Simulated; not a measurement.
# Calculated with an electronic-structure code: YbGeBH, settings compared

Launch command:

```bash
dft run input.yaml --threads 1 --pin off --max-ram 2560MiB --backend cpu --events-out ev --progress --plain --runs-dir out
```

input.yaml:

```yaml
crystal:
  lattice:
    - [1.968171, 3.478224, -0.063252]
    - [-1.930625, 3.456547, -0.0448]
    - [-0.021335, -0.072132, 4.275965]
  atoms:
    - { symbol: B, position: [0.650215, 0.688186, 0.549352] }
    - { symbol: H, position: [0.688794, 0.681722, 0.917571] }
    - { symbol: Ge, position: [0.35237, 0.346535, 0.450458] }
    - { symbol: Yb, position: [0.987912, 0.004255, 0.023558] }
kpoints:
  mp_grid: { grid: [5, 5, 4], shift: [0.0, 0.5, 0.5] }
magnetization:
  spin_polarized: true
scf:
  occupations: { method: fermi_dirac }
hamiltonian:
  pseudopotentials: { kind: paw }
  xc: pbe
  hubbard:
    projectors: all-electron-ortho-atomic
    sites: [{ species: Yb, l: f, u_eff: 3.12 }]
basis:
  ecutwfc: 420
output:
  forces: true
  stress: true
  eigenvalues: true
  write_density: true
  write_potential: true
  elf: true
  volumetric_format: npy
```

Origin of the cell: a cell with a point defect, so it need not be a known compound.

The smearing width isn't typed, so it takes its default of 0.1 eV.

Output of this run (shortened):

```
B: projections on atomic orbitals take those of the free atom [He] 2s2 2p1, of charge +0.00 (hamiltonian.pseudopotentials.projection_atoms); the dataset's partial waves leave at most 3.0e-9 o […]
H: projections on atomic orbitals take those of the free atom 1s1, of charge +0.00 (hamiltonian.pseudopotentials.projection_atoms); the dataset's partial waves leave at most 1.2e-11 of an orb […]
Ge: projections on atomic orbitals take those of the free atom [Ar] 3d10 4s2 4p2, of charge +0.00 (hamiltonian.pseudopotentials.projection_atoms); the dataset's partial waves leave at most 1. […]
Yb: projections on atomic orbitals take those of the free atom [Kr 4d10] 4f14 5s2 5p6 5d0 6s2, of charge +0.00 (hamiltonian.pseudopotentials.projection_atoms); the dataset's partial waves lea […]
Pseudopotentials: kind: paw
Pseudopotential: B, paw, valence charge 3, recommended cutoff 420 eV (normal), B.paw
Pseudopotential: H, paw, valence charge 1, recommended cutoff 420 eV (normal), H.paw
Pseudopotential: Ge, paw, valence charge 14, recommended cutoff 420 eV (normal), Ge.paw
Pseudopotential: Yb, paw, valence charge 24, recommended cutoff 420 eV (normal), Yb.paw
Functional definition: PBE
  exchange = pbe_x(kappa = kappa, mu = beta*pi^2/3)
  correlation = pbe_c(beta = beta)
[… 15 lines left out …]
Initial density: superposition of atomic densities (chi_scale 0.1, normalization cell, long waves kept (reshape's long-wave potential 0.03 eV rms))
Functional: x = pbe(κ = 0.804, μ = 0.219515), c = pbe(β = 0.066725)
SCF iter   1: F=—  HF=-18262.219417 eV  Δρ=5.90e-2  dr2=1.67e0  dr2_m=1.05e0  M=-0.194 μB ∫|m|=0.302 μB
SCF iter   2: F=—  HF=-18261.994562 eV  Δρ=3.41e-2  dr2=7.55e-1  dr2_m=4.38e-1  M=-0.156 μB ∫|m|=0.262 μB
SCF iter   3: F=—  HF=-18262.249155 eV  Δρ=1.93e-2  dr2=4.40e-1  dr2_m=1.67e-2  M=-0.128 μB ∫|m|=0.256 μB
SCF iter   4: F=—  HF=-18261.888428 eV  Δρ=7.78e-3  dr2=5.32e-2  dr2_m=7.12e-3  M=-0.074 μB ∫|m|=0.164 μB
SCF iter   5: F=—  HF=-18261.954401 eV  Δρ=7.07e-3  dr2=3.69e-2  dr2_m=4.86e-3  M=-0.018 μB ∫|m|=0.055 μB
[… 8 lines left out …]
SCF iter   5: F=—  HF=-18261.960402 eV  Δρ=4.14e-5  dr2=1.12e-5  dr2_m=2.50e-10  M=-0.000 μB ∫|m|=0.000 μB
SCF iter   6: F=—  HF=-18261.960404 eV  Δρ=2.90e-5  dr2=1.16e-6  dr2_m=2.06e-11  M=0.000 μB ∫|m|=0.000 μB
SCF iter   7: F=—  HF=-18261.960403 eV  Δρ=1.44e-5  dr2=3.59e-7  dr2_m=2.29e-10  M=-0.000 μB ∫|m|=0.000 μB
SCF iter   8: F=—  HF=-18261.960403 eV  Δρ=5.06e-6  dr2=5.33e-8  dr2_m=8.51e-11  M=-0.000 μB ∫|m|=0.000 μB
SCF iter   9: F=-18261.960402 eV  HF=-18261.960403 eV  Δρ=5.75e-6  dr2=7.26e-8  dr2_m=1.66e-11  M=-0.000 μB ∫|m|=0.000 μB
SCF 1 converged in 9 iterations: F = -18261.960402 eV  dr2 = 7.26e-8
SCF converged after 18 iterations (9 of them in the search for the orbital order of the open f shells)
Magnetization: -0.0000 μB (21.0000 up, 21.0000 down)
Absolute magnetization: 0.0000 μB (∫|ρ↑−ρ↓|, with the PAW one-centre terms)
Spin contamination: 0.0000 ħ² per cell (⟨S²⟩ above its minimum at these occupations)
Per-site moments (μB) at R_I (Å): [(-1.641e-8, 0.650393), (-1.028e-7, 0.650393), (-1.507e-7, 0.926050), (-6.683e-7, 0.902779)]
Free energy (F): -18261.960402 eV
Harris-Foulkes:  -18261.960403 eV  (|F-HF|=7.71e-8)
Internal energy: -18261.943055 eV  (E = F + TS)
E sigma→0 (E₀):  -18261.951729 eV
Entropy (-TS):   -0.017348 eV (-4.337 meV/atom)
Fermi energy:    11.713582 eV
--- Per-component energies (eV) ---
  E_band       = -61.251003
  E_kinetic    = 522.260303
  E_local      = -8349.734829  (includes V_loc(G=0)·N_el)
  E_nonlocal   = 984.667422
  E_hartree    = 3661.205149
  E_xc         = -278.718820
  E_vxc        = -316.275603  (∫ρ·V_xc dr)
  E_hubbard    = 0.224656  (on-site DFT+U / exact-exchange correction)
  E_vhub       = -21.163521  (the Hubbard potential's part of the band-sum identity)
  E_paw        = -9455.139110  (= ΣΔE_a)
  E_vpaw       = -203.442681  (= ΣTr[D̂ρ^β])
  E_aug_tail   = -0.000862  (compensation charges beyond the density's cutoff)
  E_ewald      = -5346.706964
  E_smearing   = -0.017348  (= −TS)
[… 3 lines left out …]
  atom   1  B      0.440476     0.517690     1.823796
  atom   2  H     -0.105945    -0.365500    -1.482454
  atom   3  Ge    -0.428585    -0.673775     0.497985
  atom   4  Yb     0.094054     0.521576    -0.839315
  max |Σ_I F_I| component: 1.19e-5 eV/Å
--- Stress (GPa, compression-positive) ---
       -9.364514       1.043016       0.240066
        1.043016     -13.016994       0.254706
        0.240066       0.254706      -5.859321
  P = ⅓ Tr σ = -9.4136 GPa (-94.136 kbar)
Occupation matrices written to <dir>
```

The same input was run again with these changes:

1. `scf.mixing.preconditioner` default → none
2. `hamiltonian.hubbard` { projectors: all-electron-ortho-atomic, sites: [{ species: Yb, l: f, u_eff: 3.12 }] } → { sites: [{ species: Yb, l: f, u_eff: 4.0 }], double_counting: fll }; `scf.mixing.algorithm` default → msr1; `scf.mixing.beta` default → 0.5; `scf.mixing.ndim` default → 16; `hamiltonian.xc` pbe → r2scan
3. `basis.ecutrho_ratio` default → 9; `hamiltonian.xc` pbe → revpbe
4. `scf.mixing.preconditioner` default → none; `hamiltonian.hubbard` { projectors: all-electron-ortho-atomic, sites: [{ species: Yb, l: f, u_eff: 3.12 }] } → { sites: [{ species: Yb, l: f, u_eff: 8.0 }], double_counting: fll }; `crystal.symmetry` default → { detect: false }

```
 run        end  SCF iterations  P (GPa)  max force component (eV/Å)  moment (μB)  ΔE(σ→0) (meV/atom)
base  converged              18    -9.41                       1.824         0.00                   0
   1  converged              16    -9.42                       1.824         0.00                0.00
   2  converged              17   -10.60                       2.034         0.00                   –
   3  converged              18    -7.60                       1.828         0.00                   –
   4  converged              17    -8.03                       2.004         0.00                   –
```

Energies are compared only where functional, datasets, charge and starting cell are the same.

Caveats of the base run: no spin-orbit coupling, though heavy elements are present; the k mesh is coarse if the cell is a metal.

Run 2: spin is on but no moment was typed; the cutoff lies below the datasets' advice.
Run 3: forces of this functional can be a tenth off on datasets made under PBE.

Time of the base run: 95 s on 1 thread of Arm Neoverse V2, with other jobs on the host, peak memory 0.51 GiB, from the program's own first density.
